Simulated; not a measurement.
NiO: changes ranked by their effect on the spin moment of the cell

```xyz
2
Lattice="0.0000 2.1085 2.1085 2.1085 0.0000 2.1085 2.1085 2.1085 0.0000" Properties=species:S:1:pos:R:3 pbc="T T T"
Ni    0.0000    0.0000    0.0000
O     2.1085    2.1085    2.1085
```

Atoms are numbered in the order listed.

The structure comes from a relaxation in the same program, started in the rocksalt type, and has space group Fm-3m. Whether it is a known phase or the ground state wasn't checked.

Semilocal functionals without U often leave such compounds metallic or with too small a gap, and the real magnetic order may differ.

Other magnetic orders may lie lower; this is the state that the run reached.

Theory: DFT, PBE, all-electron LAPW, scalar-relativistic.

Numerical set-up: a Γ-centred 16×16×16 k mesh, Fermi–Dirac smearing of 0.03 eV, basis error target 1 meV/atom, spin-polarised from start moments Ni1 1.5 μB.

In this reference run the spin moment of the cell is 1.85 μB. Each change below is made alone, on the same k mesh, with fractional coordinates held unless an atom is moved; x, y and z are the Cartesian axes. Moments of metals move by some hundredths of a μB with the k mesh.

**Question.** Order the changes by the shift of the spin moment of the cell, most negative first.
A. volume scaled by 1.06
B. functional pbesol
C. functional r2scan
D. spin-orbit coupling on
E. functional lda
F. volume scaled by 0.9405

**Answer.** E (-1.69 μB), B (-0.21 μB), F (-0.16 μB), D (-0.01 μB), A (+0.08 μB), C (+0.15 μB).

Time and hardware: 7 timed runs behind this (inputs of 2 atoms) took 47 s to 11 min of wall time each (median 64 s), on one thread (processor not recorded). Launch command of the longest: `dft run input.yaml --threads 1 --pin off --max-ram 3072MiB --backend cpu --events-out ev --progress --plain --runs-dir out`. The program was a development build.
